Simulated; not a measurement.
# Ga2SSe bilayer (AB) in a perpendicular field, part 2 of 4

Wanted: the out-of-plane response of the Ga2SSe bilayer (AB). A positive field points along +c.

Plane-wave DFT, r2SCAN-D4, built-in PAW (the session's first sound run).

So far. Step 2 (Relaxing the slab): The lattice constant a goes from 3.705 to 3.668 Å.

**3. Single point, field 0**

A sawtooth potential applies the field, turning back in the middle of the vacuum. With the dipole correction the typed value is the field outside the slab. The induced dipole is small, so the SCF threshold is tight.

The cell differs from the one that the last finished run ended in (c 55.009 → 30.581 Å).

The input, input.yaml:

```yaml
crystal:
  lattice:
    - [3.6678100195, 0.0, 0.0]
    - [-1.8339050098, 3.1764166532, 0.0]
    - [0.0, 0.0, 30.5811957735]
  atoms:
    - { symbol: Se, position: [0.3333333333, 0.6666666667, 0.2942984985] }
    - { symbol: Ga, position: [0.0, 0.0, 0.3333971736] }
    - { symbol: Ga, position: [0.0, 0.0, 0.4129753303] }
    - { symbol: S, position: [0.3333333333, 0.6666666667, 0.4465588642] }
    - { symbol: Se, position: [0.6666666667, 0.3333333333, 0.5534041921] }
    - { symbol: Ga, position: [0.3333333333, 0.6666666667, 0.5924422382] }
    - { symbol: Ga, position: [0.3333333333, 0.6666666667, 0.6720301576] }
    - { symbol: S, position: [0.6666666667, 0.3333333333, 0.7057015015] }
kpoints:
  mp_grid: { grid: [18, 18, 1] }
  band_path:
    path: [[0, 0, 0], [0.5, 0, 0], [0.33333333, 0.33333333, 0], [0, 0, 0]]
    npoints: 16
hamiltonian:
  xc: r2scan
  dispersion: d4
scf:
  occupations: { method: fermi_dirac, width: 0.02585 }
  convergence: { dr2_threshold: 1.0e-10 }
efield:
  axis: 3
  dipole_correction: true
  ramp_position: 0.97
  ramp_width: 0.06
  amplitude: 0
output:
  dos: { projected: true, e_range: [-6, 5] }
  bader: true
  write_potential: true
  write_density: true
  volumetric_format: npy
  elf: true
```

Run with:

```console
> dft run input.yaml --threads 4 --pin off --max-ram 12288MiB --backend cpu --events-out ev --progress --plain --runs-dir out
```

Numbers of over 12 decimals in the logs are rounded to 6 here.

The program printed:

```text
[...]
Crystal: 8 atoms, lattice volume = 356.286 Å³
Basis set: ecut = 500 eV, 9111 PW (Γ), exchange–correlation on 108×108×900 points (64 copies of the dense FFT grid, shifted against one another)
Bands: 58, of which v1, the nominal top of the filled ones, is band 48 counted from 1 (47 counted from 0)
Symmetry: 6 space group operations
[...]
k-points: 37 of 324 (time reversal used)
[...]
SCF iter   1: F=—  HF=-27935.556377 eV  |F-HF|=—  |Δ(HF+E_count)|=         —  Δρ=6.08e-3  dr2=6.68e-2  dr2_τ=2.76e-2  ethr=1.77e-3  p=-0.001 e·Å  D=-5.69e-4 V/Å  ΔV_dip=0.02 eV  dr2_dipole=1.99e-3  V_vac-E_F(+/−)=4.94/4.93 eV  ⟨swp⟩=7.8  Hψ=8803  notcnv=0  defer=3
efield: sawtooth ramp at fractional position 0.9700 (set: `efield.ramp_position`, or a place that a band, a saddle search or an elastic batch's reference lends), width 0.0600; the density the first Hamiltonian is built on has a dipole p = -0.001 e·Å; the dipole correction subtracts the counter field D = -5.69e-4 V/Å, which shifts the + side's vacuum level by +0.02 eV against the − side's; the planar-averaged density in the ramp window peaks in size at 8.2e-6 e/Å³
[...]
SCF iter   2: F=—  HF=-27935.601686 eV  |F-HF|=—  |Δ(HF+E_count)|=   4.53e-2  Δρ=1.73e-3  dr2=1.60e-2  dr2_τ=3.42e-4  ethr=6.96e-5  p=-0.024 e·Å  D=-1.21e-2 V/Å  ΔV_dip=0.37 eV  dr2_dipole=9.99e-5  V_vac-E_F(+/−)=5.00/4.63 eV  ⟨swp⟩=3.0  Hψ=4228  notcnv=0  defer=199
[...]
SCF iter  13: F=-27935.599702 eV  HF=-27935.599702 eV  |F-HF|=2.55e-11  |Δ(HF+E_count)|=  2.87e-10  Δρ=5.60e-8  dr2=3.31e-11  dr2_τ=4.85e-13  ethr=1.00e-12  p=-0.027 e·Å  D=-1.35e-2 V/Å  ΔV_dip=0.41 eV  dr2_dipole=2.86e-12  V_vac-E_F(+/−)=5.03/4.62 eV  ⟨swp⟩=3.2  Hψ=5295  notcnv=0
SCF 1 converged in 13 iterations: F = -27935.599702 eV  dr2 = 3.31e-11
[...]
NSCF: frozen V_eff on 49 k-points
efield: sawtooth ramp at fractional position 0.9700 (kept from the solve that this one continues, or follows in the run), width 0.0600; the density the first Hamiltonian is built on has a dipole p = -0.027 e·Å; the dipole correction subtracts the counter field D = -1.35e-2 V/Å, which shifts the + side's vacuum level by +0.41 eV against the − side's; the planar-averaged density in the ramp window peaks in size at 1.6e-6 e/Å³
[...]
SCF converged after 13 iterations
Free energy (F): -27935.599702 eV
[...]
Internal energy: -27935.599702 eV  (E = F + TS)
E sigma→0 (E₀):  -27935.599702 eV
Fermi energy:    1.454427 eV
Dipole field:    D = -0.013514 V/Å  (p = -0.026609 e·Å, saw-weighted, corrected)
Work function:   Φ+ = 5.0341 eV   Φ− = 4.6208 eV
Levels:          The Fermi level and band energies are counted from a zero that moves with the ramp; work functions are not
[...]
--- Band table (eV; the first three rows and the last of 37) ---
  k-point 0: bands = [... 44 lower, -0.3045, -0.1322, -0.1322, 0.3372, 2.6362, 3.0459, 3.8558, 4.0882, ... 6 higher]
  k-point 1: bands = [... 44 lower, -0.3632, -0.2246, -0.1905, 0.3580, 2.8492, 3.2242, 4.0750, 4.3045, ... 6 higher]
  k-point 2: bands = [... 44 lower, -0.5235, -0.3501, -0.1972, 0.3603, 3.2894, 3.5982, 4.3382, 4.5419, ... 6 higher]
  k-point 36: bands = [... 44 lower, -1.7086, -1.6345, -1.4732, -1.3643, 2.8514, 3.0027, 4.0405, 4.2303, ... 6 higher]
--- Bader charges: 8 sites ---
  site symbol  charge [e]  shift [e]
     0     Se     -0.7330     0.0016
     1     Ga      0.7250     0.0016
     2     Ga      0.8955     0.0026
     3      S     -0.8910     0.0026
     4     Se     -0.7287     0.0016
     5     Ga      0.7242     0.0016
     6     Ga      0.8969     0.0026
     7      S     -0.8888     0.0026
  estimated error of the sums over rays = 3.3e-4 e
```

It took 53 s on 4 threads of AMD EPYC 9R14 (Zen 4), shared host; peak memory 2 GiB; 3.5 min of CPU time.

The column dr2 measures how far the density is from self-consistency, as an energy; F and HF (Harris–Foulkes) agree once it is small.

Numbers from this step:

```
gap on the k-mesh                  : 2.143 eV
dipole along the normal            : -0.02661 e·Å
gap along the path                 : 2.144 eV
smallest direct gap along the path : 2.299 eV
step between the vacuum levels     : 0.4133 eV
ionisation energy, upper face      : 6.123 eV
electron affinity, upper face      : 3.979 eV
ionisation energy, lower face      : 5.710 eV
gap, the smaller of path and mesh  : 2.143 eV
```

Running mean over a fixed 2.6 Å (it still follows the layers) of the planar mean; the ramp of the sawtooth is left out. Table of electron's electrostatic potential energy less the Fermi level by z:

```
z (Å)  electron's electrostatic potential energy less the Fermi level (eV)
    4                                                                 4.62
    5                                                                 4.62
    6                                                                 4.59
    7                                                                 3.89
    8                                                                0.699
    9                                                                -3.53
   10                                                                -4.43
   11                                                                -2.56
   12                                                                -3.11
   13                                                                -5.52
   14                                                                -3.01
   15                                                                 1.11
   16                                                                0.396
   17                                                                -3.61
   18                                                                -4.10
   19                                                                -2.29
   20                                                                -3.08
   21                                                                -5.32
   22                                                                -2.44
   23                                                                 2.55
   24                                                                 4.88
   25                                                                 5.03
   26                                                                 5.03
   27                                                                 5.03
```

The density of states has structure finer than the step of the table below, so its rows give means over 0.25 eV, whole bins alone (the curve runs from -6 to 3.04 eV). Peaks (eV: height): -4.760: 9.20, -3.990: 10.1, -3.790: 8.71, -3.350: 10.0, -3.080: 11.9, -2.770: 10.1, -1.640: 8.60.

The density of states by energy, zero at the Fermi level of the run, which the smearing sets inside the gap; means over each step:

```
energy (eV)  density of states (states/eV a cell)
      -5.75                                  1.18
      -5.50                                  1.66
      -5.25                                  2.88
      -5.00                                  5.80
      -4.75                                  6.42
      -4.50                                  4.05
      -4.25                                  4.49
      -4.00                                  7.27
      -3.75                                  6.31
      -3.50                                  6.25
      -3.25                                  7.85
      -3.00                                  7.33
      -2.75                                  5.30
      -2.50                                  4.28
      -2.25                                  3.17
      -2.00                                  2.96
      -1.75                                  3.59
      -1.50                                  1.40
      -1.25                                  1.17
      -1.00                                 0.696
      -0.75                                     0
      -0.50                                     0
      -0.25                                     0
       0.00                                     0
       0.25                                     0
       0.50                                     0
       0.75                                     0
       1.00                                 0.164
       1.25                                  1.10
       1.50                                  3.57
       1.75                                  5.32
       2.00                                  5.09
       2.25                                  5.13
       2.50                                  5.67
       2.75                                  4.20
```

Projected DOS per atom over height of the atomic layer and energy from the Fermi level. Layers: Se Ga Ga S Se Ga Ga S from below.

Values in states/eV, 22 rows by 8 columns, each cell a mean:
```
0.15 0.34 0.18 0.09 0.39 0.72 0.50 0.32
0.52 0.86 0.76 0.49 0.46 0.70 0.84 0.48
0.44 0.66 0.84 0.47 0.46 0.69 0.77 0.45
0.47 0.69 0.78 0.48 0.32 0.48 0.64 0.39
0.11 0.16 0.34 0.18 0.03 0.06 0.07 0.04
0.00 0.00 0.00 0.00 0.00 0.00 0.00 0.00
0.00 0.00 0.00 0.00 0.00 0.00 0.00 0.00
0.00 0.00 0.00 0.00 0.00 0.00 0.00 0.00
0.00 0.00 0.00 0.00 0.00 0.00 0.00 0.00
0.00 0.00 0.00 0.00 0.00 0.00 0.00 0.00
0.10 0.04 0.05 0.15 0.32 0.13 0.11 0.32
0.53 0.20 0.18 0.45 0.65 0.25 0.17 0.41
0.73 0.26 0.18 0.29 0.75 0.30 0.19 0.27
0.87 0.39 0.26 0.31 1.01 0.53 0.38 0.51
1.17 0.46 0.34 0.75 1.78 0.48 0.20 1.15
1.87 0.44 0.25 1.46 1.39 0.38 0.25 1.56
1.15 0.36 0.24 1.26 0.77 0.28 0.45 1.69
0.81 0.33 0.47 1.64 0.62 0.29 0.39 1.13
0.60 0.32 0.32 0.81 0.82 0.49 0.46 0.97
0.94 0.59 0.62 1.32 0.74 0.40 0.42 0.79
0.22 0.13 0.25 0.51 0.17 0.09 0.21 0.40
0.12 0.07 0.16 0.30 0.12 0.07 0.09 0.16
```
Columns: height of the atomic layer (Å) from 9 to 21.6 (not evenly spaced); rows upwards: energy from the Fermi level (eV) from -5.96 to 3.04.

The electronic bands at the labelled points (eV, zero at the Fermi level of the run, which the smearing sets inside the gap):

```
  point  band 45  band 46  band 47  band 48  band 49  band 50  band 51  band 52
      Γ    -1.76    -1.59    -1.59    -1.12     1.18     1.59     2.40     2.63
halfway    -2.58    -2.40    -1.72    -1.41     1.75     2.01     2.27     2.47
      M    -3.19    -3.01    -2.82    -2.63     1.05     1.37     1.44     1.75
halfway    -3.29    -3.05    -2.79    -2.66     1.63     1.84     2.17     2.48
      K    -3.16    -3.09    -2.93    -2.82     1.40     1.55     2.59     2.78
halfway    -3.30    -3.14    -1.75    -1.52     2.38     2.59     2.72     2.96
      Γ    -1.76    -1.59    -1.59    -1.12     1.18     1.59     2.40     2.63
```

Electrostatic potential energy in the ca plane at fractional y = 0.667, with atoms of Se and S and Ga within 0.2 Å of it. With pseudopotentials it is smooth inside the atoms' cores, unlike the true potential.

Ten even steps from '0' (-22 eV) to '9' (6 eV), each cell a mean:
```
99999999999887678887667889999998767888999888
99999999999886667887667889999997667889999988
99999999998887778888767889999998777888899888
99999999986567788998877668999998877666888765
99999999842125889999874113799999874112677311
99999999623422799999860000599999861000375100
99999999525532799999850000389999850000264000
99999999623423789999860000599999862000375100
99999999852126889999875224899999875213687421
99999999987677788888877778999998877767888776
```
Columns run along c (16.0 Å, from fractional 0.17 to 0.69 of the cell; values clipped at the 3rd and 97th percentile), rows up along a (3.7 Å). Atoms in or near the plane, at fractional coordinates: Se at (0.29, 0.33), S at (0.45, 0.33), Ga at (0.59, 0.33), Ga at (0.67, 0.33).

Valence density in the ca plane at fractional y = 0.667, with atoms of Se and S and Ga within 0.2 Å of it. It is the smooth field of the valence electrons, not physical close to the nuclei.

Ten steps, logarithmic in the rise over the least value, from '0' (0 e/Å³) to '9' (27 e/Å³), each cell a mean:
```
00000000000000000000011110000011100000001111
00000000000000000000001111000111100000001111
00000000000000000000111110000011110000001111
00000000000000000001221110000011221100000111
00000000000000000013443110000012333210000011
00000000000000000125885210000012323310000012
00000000000000000126996210000013313320000012
00000000000000000125774210000012333210000012
00000000000000000012332110000012232210000011
00000000000000000001111110000011111100000111
```
Columns run along c (16.0 Å, from fractional 0.05 to 0.58 of the cell), rows up along a (3.7 Å). Atoms in or near the plane, at fractional coordinates: Se at (0.29, 0.33), S at (0.45, 0.33).

ELF in the ca plane at fractional y = 0.667, with atoms of Se and S and Ga within 0.2 Å of it. It is the smooth field of the valence electrons, not physical close to the nuclei.

Ten even steps from '0' (0.00) to '9' (0.93), each cell a mean:
```
00000000123333223543222332100267777531111125
00000000001122224553221110000367776531000025
00000001234443223443223443100257776532111124
00000135677776422222357887620035565322354323
00001368888787631001478889961012333222475321
00002578986367631001577448983000122001375200
00002579984147630001586118994000121010375100
00002478986467631001578559982000122101475200
00001357888887531111378889861012343222475322
00000124677776422322246777520135665422344223
```
Columns run along c (16.0 Å, from fractional 0.17 to 0.69 of the cell), rows up along a (3.7 Å). Atoms in or near the plane, at fractional coordinates: Se at (0.29, 0.33), S at (0.45, 0.33), Ga at (0.59, 0.33), Ga at (0.67, 0.33).

The gap is 2.14 eV, with the valence edge 6.12 eV and the conduction edge 3.98 eV under the upper vacuum level.

**4. Atoms held, field 0.03 V/Å**

input.yaml: that of step 3 with these lines changed.

```diff
@@ -30,6 +30,4 @@
   ramp_width: 0.06
-  amplitude: 0
+  amplitude: 0.03
 output:
-  dos: { projected: true, e_range: [-6, 5] }
-  bader: true
   write_potential: true
@@ -37,2 +35 @@
   volumetric_format: npy
-  elf: true
```

The program printed:

```text
[...]
Crystal: 8 atoms, lattice volume = 356.286 Å³
Basis set: ecut = 500 eV, 9111 PW (Γ), exchange–correlation on 108×108×900 points (64 copies of the dense FFT grid, shifted against one another)
Bands: 58, of which v1, the nominal top of the filled ones, is band 48 counted from 1 (47 counted from 0)
Symmetry: 6 space group operations
[...]
k-point 0: bands = [... 44 lower, -0.3347, -0.1163, -0.1163, 0.3438, 2.6223, 3.0621, 3.8300, 4.1055, ... 6 higher]
  k-point 1: bands = [... 44 lower, -0.3933, -0.2232, -0.1747, 0.3645, 2.8344, 3.2416, 4.0492, 4.3218, ... 6 higher]
  k-point 2: bands = [... 44 lower, -0.5537, -0.3342, -0.2045, 0.3677, 3.2724, 3.6178, 4.3129, 4.5605, ... 6 higher]
  k-point 36: bands = [... 44 lower, -1.7309, -1.6587, -1.4530, -1.3482, 2.8269, 3.0226, 4.0178, 4.2501, ... 6 higher]
[key lines of the parts left out:]
SCF converged after 13 iterations
Free energy (F): -27935.599274 eV
Fermi energy:    1.450813 eV
Dipole field:    D = -0.000961 V/Å  (p = -0.001893 e·Å, saw-weighted, corrected)
```

Elapsed: 37 s, on 4 threads; peak memory 2 GiB; 2.4 min of CPU time.

The dipole is -0.00189 e·Å, 0.0247 e·Å from its value without field, and the gap 2.122 eV.

**5. Single point, field -0.03 V/Å**

input.yaml: that of step 4 with these lines changed.

```diff
@@ -30,3 +30,3 @@
   ramp_width: 0.06
-  amplitude: 0.03
+  amplitude: -0.03
 output:
```

The program printed:

```text
[...]
Crystal: 8 atoms, lattice volume = 356.286 Å³
Basis set: ecut = 500 eV, 9111 PW (Γ), exchange–correlation on 108×108×900 points (64 copies of the dense FFT grid, shifted against one another)
Bands: 58, of which v1, the nominal top of the filled ones, is band 48 counted from 1 (47 counted from 0)
Symmetry: 6 space group operations
[...]
k-point 0: bands = [... 44 lower, -0.2744, -0.1481, -0.1481, 0.3318, 2.6485, 3.0311, 3.8808, 4.0716, ... 6 higher]
  k-point 1: bands = [... 44 lower, -0.3330, -0.2263, -0.2064, 0.3528, 2.8623, 3.2084, 4.1001, 4.2879, ... 6 higher]
  k-point 2: bands = [... 44 lower, -0.4935, -0.3660, -0.1915, 0.3544, 3.3048, 3.5800, 4.3630, 4.5237, ... 6 higher]
  k-point 36: bands = [... 44 lower, -1.6875, -1.6104, -1.4933, -1.3791, 2.8758, 2.9825, 4.0632, 4.2103, ... 6 higher]
[key lines of the parts left out:]
SCF converged after 13 iterations
Free energy (F): -27935.600871 eV
Fermi energy:    1.457939 eV
Dipole field:    D = -0.026062 V/Å  (p = -0.051314 e·Å, saw-weighted, corrected)
```

Elapsed: 36 s, on 4 threads; peak memory 2 GiB; 2.3 min of CPU time.

The dipole is -0.0513 e·Å, -0.0247 e·Å from its value without field, and the gap 2.162 eV.

**6. Atoms held, field 0.15 V/Å**

input.yaml: that of step 5 with these lines changed.

```diff
@@ -28,5 +28,5 @@
   dipole_correction: true
-  ramp_position: 0.97
-  ramp_width: 0.06
-  amplitude: -0.03
+  ramp_position: 0.9591
+  ramp_width: 0.0768
+  amplitude: 0.15
 output:
```

The program printed:

```text
[...]
Crystal: 8 atoms, lattice volume = 356.286 Å³
Basis set: ecut = 500 eV, 9111 PW (Γ), exchange–correlation on 108×108×900 points (64 copies of the dense FFT grid, shifted against one another)
Bands: 58, of which v1, the nominal top of the filled ones, is band 48 counted from 1 (47 counted from 0)
Symmetry: 6 space group operations
[...]
k-point 0: bands = [... 44 lower, -0.4317, -0.0461, -0.0461, 0.3886, 2.5625, 3.1444, 3.7316, 4.1851, ... 6 higher]
  k-point 1: bands = [... 44 lower, -0.4850, -0.2069, -0.1044, 0.4103, 2.7717, 3.3277, 3.9502, 4.4011, ... 6 higher]
  k-point 2: bands = [... 44 lower, -0.6669, -0.2639, -0.2378, 0.4179, 3.2028, 3.7100, 4.2170, 4.6429, ... 6 higher]
  k-point 36: bands = [... 44 lower, -1.8187, -1.7480, -1.3636, -1.2690, 2.7359, 3.1078, 3.9352, 4.3338, ... 6 higher]
[key lines of the parts left out:]
SCF converged after 14 iterations
Free energy (F): -27935.604984 eV
Fermi energy:    1.444937 eV
Dipole field:    D = 0.049292 V/Å  (p = 0.097054 e·Å, saw-weighted, corrected)
```

Wall time 40 s (4 threads); peak memory 2 GiB.

The dipole is 0.0971 e·Å, 0.124 e·Å from its value without field, and the gap 2.012 eV.

**7. Atoms held, field 0.25 V/Å**

input.yaml: that of step 6 with these lines changed.

```diff
@@ -30,3 +30,3 @@
   ramp_width: 0.0768
-  amplitude: 0.15
+  amplitude: 0.25
 output:
```

The program printed:

```text
[...]
Crystal: 8 atoms, lattice volume = 356.286 Å³
Basis set: ecut = 500 eV, 9111 PW (Γ), exchange–correlation on 108×108×900 points (64 copies of the dense FFT grid, shifted against one another)
Bands: 58, of which v1, the nominal top of the filled ones, is band 48 counted from 1 (47 counted from 0)
Symmetry: 6 space group operations
[...]
k-point 0: bands = [... 44 lower, -0.4749, 0.0094, 0.0094, 0.4340, 2.5022, 3.2170, 3.6461, 4.2503, ... 6 higher]
  k-point 1: bands = [... 44 lower, -0.4974, -0.1860, -0.0489, 0.4576, 2.7095, 3.4028, 3.8640, 4.4660, ... 6 higher]
  k-point 2: bands = [... 44 lower, -0.7636, -0.2771, -0.2082, 0.4690, 3.1366, 3.7866, 4.1348, 4.7048, ... 6 higher]
  k-point 36: bands = [... 44 lower, -1.8967, -1.8248, -1.2901, -1.2009, 2.6574, 3.1730, 3.8659, 4.3965, ... 6 higher]
[key lines of the parts left out:]
SCF converged after 13 iterations
Free energy (F): -27935.618815 eV
Fermi energy:    1.440001 eV
Dipole field:    D = 0.091205 V/Å  (p = 0.179580 e·Å, saw-weighted, corrected)
```

It took 37 s on 4 threads; peak memory 2 GiB.

The dipole is 0.180 e·Å, 0.206 e·Å from its value without field, and the gap 1.902 eV.

[end of part 2 of 4]

[Logs are printed without paths, hosts, clocks, repeated set-up lines and the standing remarks that a program may print on its own settings, such as how far it seeks lower states.]

[Hosts, paths, dates, database ids (printed as entryN), source tags and the programs' standing remarks are cut or masked in the printed files.]

[Maps of the electrostatic potential energy from the program leave out the sawtooth potential of an applied field or a dipole correction, so their vacuum need not be flat; planar profiles and work functions include it.]

[The density of states shown here was stored with 400 of the rows of the run's finer table, so its peaks can read low, often by over a quarter, or be missed, and its means over a window can be off by a tenth or more.]
